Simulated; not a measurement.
**Equation of state of beryllium, simple cubic**

Theory: DFT, RPBE, plane waves (420 eV) with PAW, scalar-relativistic. (PAW data from PBE, frozen cores regenerated.)

The cell is scaled uniformly from the relaxed one, with fractional coordinates and shape fixed. Energies are extrapolated to zero smearing, pressures are those at the given smearing. Magnetic state: spin not included.

```csv
V (Å³/atom),E − E₀ (meV/atom),P (GPa)
9.262,42.2,11.67
9.683,17.8,7.12
10.104,4.3,3.32
10.525,0.0,0.13
10.946,3.4,-2.56
11.367,13.3,-4.81
11.788,28.6,-6.72
```

Question: Fit a third-order Birch-Murnaghan equation.

Answer: V₀ = 10.54 Å³/atom, B₀ = 73 GPa, B₀′ = 3.3.

Run times: 7 timed runs behind this (RPBE equation of state) took 0.51 to 0.69 s of wall time each (median 0.54 s), on 2 threads of Arm Neoverse V1. The hosts were shared, so the times are rough. The program was a development build.
